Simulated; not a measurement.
Level of theory: DFT PBE, scalar-relativistic, plane waves, PAW. Settings: cutoff 420 eV, Γ-centred meshes spaced at most about 0.3 Å⁻¹, and about 0.25 Å⁻¹ or finer for metals (2π included), Gaussian smearing. No spin polarisation in the final relaxations.

These are static total energies at zero pressure.

Compare these two cells of BiTe3O2, each relaxed at this level.

A.

```
Bi Te O
1.0
     3.72353    0.00000    0.00000
    -1.86176    3.22467    0.00000
     0.00000    0.00000   12.76222
Bi Te O
1 3 2
Direct
  0.00000 0.00000 0.00000
  0.33333 0.66667 0.17443
  0.66667 0.33333 0.82557
  0.00000 0.00000 0.50000
  0.33333 0.66667 0.56642
  0.66667 0.33333 0.43358
```

B.

```
Bi Te O
1.0
     4.16698    0.00000    0.00000
     0.00000    4.16698    0.00000
     0.00000    0.00000   10.30407
Bi Te O
1 3 2
Direct
  0.50000 0.50000 0.50000
  0.50000 0.50000 0.76277
  0.50000 0.50000 0.23723
  0.00000 0.00000 0.00000
  0.00000 0.50000 0.00000
  0.50000 0.00000 0.00000
```

**Question.** Which form is favoured at zero pressure, and by what margin per atom?

**Answer.** A is lower, by 0.37 eV/atom. A has space group P-3m1 (No. 164), 25.5 Å³/atom and no gap on its mesh; B has space group P4/mmm (No. 123), 29.8 Å³/atom and no gap. Counting O or Te atoms around Bi (for each partner element, those within 1.25 times its shortest distance or 1.15 times the sum of covalent radii, where it is the nearest in units of that sum or under 1.3), A has Bi 6 and B has Bi 2. In A, Bi is surrounded by 6 Te at 3.09 Å and 6 Bi at 3.72 Å; around Te on a site of symmetry 3m lie 3 Bi at 3.09 Å; around O lie 3 Te at 2.31 Å and 3 O at 2.74 Å; 1 more site not described. In B, Bi has 2 Te at 2.71 Å; Te on a site of symmetry 4mm is surrounded by 1 Bi at 2.71 Å and 4 O at 3.21 Å; around O lie 2 Te at 2.08 Å, 4 O at 2.95 Å and 4 Te at 3.21 Å; 1 more site not described. Both come from invented guesses. A third cell relaxed alike, in P6/mmm, lies 30 meV/atom below the lower of the two.

Weakly bound directions are ill-defined at this level, which has no dispersion term (P-3m1, P4/mmm), and this can change margins and order among such cells. These runs have no spin–orbit coupling, which can matter for Bi and Te. In P-3m1, P4/mmm an odd number of electrons in the primitive cell allows no gap without spin; a larger cell or a magnetic state could open one. A magnetic state wasn't ruled out in cells without spin, among them P-3m1, P4/mmm. Cells relaxed within their symmetry can be saddle points.

Cost: 3 of the runs behind this (PBE cell relaxation; inputs of 6 atoms) needed 4.1 to 9.3 min of wall time each, on one thread of Intel Xeon at 2.5 GHz (Skylake/Cascade Lake). Launch command: `dft run input.yaml --threads 1 --pin off --max-ram 2560MiB --backend cpu --events-out ev --progress --plain --runs-dir out`. The hosts were shared with other jobs. The program was a development build.
